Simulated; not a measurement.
**PbFBr: the cell at several levels of theory**

The task here is to estimate one member of a computed series from the others.

Program: an electronic-structure code. PAW datasets, plane waves, zero pressure. Values at 0 K without nuclear motion; spin polarisation is off, and the phase may be a hypothetical one.

### Starting point

The sheet's in-plane cell has a = 3.407 Å, b = 3.407 Å (γ = 120.0°), and its outermost atoms lie 2.77 Å apart along the normal. Around Pb lie 3 Br at 2.41 Å and 3 F at 2.41 Å; around F lie 3 Pb at 2.41 Å; around Br lie 3 Pb at 2.41 Å.

As a file:

```xyz
3
Lattice="3.4071 0.0000 0.0000 -1.7036 2.9506 0.0000 0.0000 0.0000 18.0000" Properties=species:S:1:pos:R:3 pbc="T T F"
Pb    0.0000    0.0000    9.0000
F     0.0000    1.9671   10.3844
Br    1.7036    0.9835    7.6156
```
Two periodic directions, a and b.

The first run:

File input.yaml:

```yaml
crystal:
  lattice:
    - [3.40710256, 0.0, 0.0]
    - [-1.70355128, 2.9506373703, 0.0]
    - [0.0, 0.0, 18.0]
  atoms:
    - { symbol: Pb, position: [0.0, 0.0, 0.5] }
    - { symbol: F, position: [0.3333333333, 0.6666666667, 0.5769130742] }
    - { symbol: Br, position: [0.6666666667, 0.3333333333, 0.4230869258] }
  periodic: [true, true, false]
kpoints:
  mp_grid: { grid: [12, 12, 1] }
hamiltonian:
  xc: pbe
scf:
  occupations: { method: fermi_dirac, width: 0.02 }
relax:
  f_tol: 0.005
  cell: {}
```

Command:

```
dft run input.yaml --threads 4 --pin off --max-ram 5529MiB --backend cpu --events-out ev --progress --plain --runs-dir out
```

Steps of the session up to this table: PBE: cell and atoms; r2SCAN: cell and atoms; Relaxing with PBEsol; Relaxation with LDA; Relaxation with HSE06.

One table of the session follows, with a row left open; its other results are not shown here.

| level | a (Å) | area (Å²/atom) |
| --- | --- | --- |
| PBE | 4.165 | 5.007 |
| r2SCAN | 4.137 | 4.940 |
| PBEsol | 4.088 | 4.825 |
| LDA | 4.026 | 4.679 |
| HSE06 | ? | ? |

Q: Estimate the row for HSE06 from the others.

The run gave: a (Å): 4.148; area (Å²/atom): 4.966. In the column «a (Å)» it lies between r2SCAN (4.137) and PBE (4.165).

LDA gives the smallest cell and PBE the largest; they differ by 7.0 % in area, a mean of 3.4 % in length. The meshes differ: PBE 12×12×1, r2SCAN 6×6×1, PBEsol 6×6×1, LDA 6×6×1, HSE06 6×6×1.

Caveats from the session: Warnings in the runs' records: slab cell height set.

Wall times with 3 atoms in the input: PBEsol relaxation, 8.3 s; LDA relaxation, 9.8 s; r2SCAN relaxation, 20 s; PBE relaxation, 34 s; HSE06 relaxation, 8.2 min. They ran on 4 threads of Arm Neoverse V2. Each time covers all that its run computed. The hosts were shared with other jobs. The program was a development build.
